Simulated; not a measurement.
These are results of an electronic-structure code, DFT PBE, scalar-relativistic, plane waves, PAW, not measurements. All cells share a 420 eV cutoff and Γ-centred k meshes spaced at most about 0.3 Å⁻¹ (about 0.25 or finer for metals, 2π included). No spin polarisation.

Each guess is relaxed in cell and atoms at zero pressure, on a coarse mesh first where it starts far from rest and then on a converged one. The steps can't lower the symmetry of the start, but it can rise. Energies are static (0 K, no zero-point motion).

Two unrelaxed guesses for Zn₂GaO₂:

A.

```
CELL_PARAMETERS angstrom
3.83965 0.00000 0.00000
0.00000 3.83965 0.00000
0.00000 0.00000 4.56693
ATOMIC_POSITIONS crystal
Zn 0.00000 0.50000 0.00000
Zn 0.50000 0.00000 0.00000
Ga 0.00000 0.00000 0.50000
O 0.50000 0.50000 0.50000
O 0.00000 0.00000 0.00000
```

B.

```
CELL_PARAMETERS angstrom
4.87093 0.00000 0.00000
-2.43547 4.21835 0.00000
0.00000 0.00000 3.25139
ATOMIC_POSITIONS crystal
Zn 0.33333 0.66667 0.50000
Zn 0.66667 0.33333 0.50000
Ga 0.00000 0.00000 0.50000
O 0.33333 0.66667 0.00000
O 0.66667 0.33333 0.00000
```

Question: Which guess leads to the lower structure, and by how much?

Answer: B ends lower, by 268 meV/atom. A: P4/mmm at 13.5 Å³/atom → P4/mmm at 15.9 Å³/atom; B: P6/mmm at 13.4 Å³/atom → P6/mmm at 21.5 Å³/atom. Counting O atoms around Ga and Zn (those within 1.25 times the shortest such distance or 1.15 times the sum of covalent radii, 1.27 where that leaves under three; the shortest distance is added where it exceeds 1.18 times the sum of covalent radii), the end of A has Zn 2, Ga 6 from 2.6 Å and the end of B has Zn 2, Ga 12 from 3.9 Å. End of A. Conventional cell: a = 3.900 Å, c = 5.215 Å. Zn is surrounded by 2 O at 1.95 Å, 4 Zn at 2.76 Å, 4 Ga at 3.26 Å and 4 O at 3.26 Å; around Ga lie 6 O at 2.61–2.76 Å and 8 Zn at 3.26 Å; around O on its first site lie 4 Ga at 2.76 Å (long against the sum of covalent radii); 1 more site not described. End of B. Conventional cell: a = 5.956 Å, c = 3.495 Å. Zn is surrounded by 2 O at 1.75 Å, 3 Ga at 3.44 Å and 5 Zn at 3.44–3.50 Å; Ga has 6 Zn at 3.44 Å, 2 Ga at 3.50 Å and 12 O at 3.86 Å (long against the sum of covalent radii); O has 2 Zn at 1.75 Å, 5 O at 3.44–3.50 Å, 6 Ga at 3.86 Å and 6 Zn at 3.86 Å.

Ends held by symmetry can be saddle points. Neither end is the lowest form computed: that has space group P-3m1 (No. 164) and lies 0.56 eV/atom below the better end. Weakly bound directions are ill-defined at this level, which has no dispersion term (P6/mmm), and this can change margins and order among such cells. In P6/mmm, P4/mmm an odd number of electrons in the primitive cell allows no gap without spin; a larger cell or a magnetic state could open one. Some structure types and database cells were kept out of the candidates from the start, so a known form may be missing.
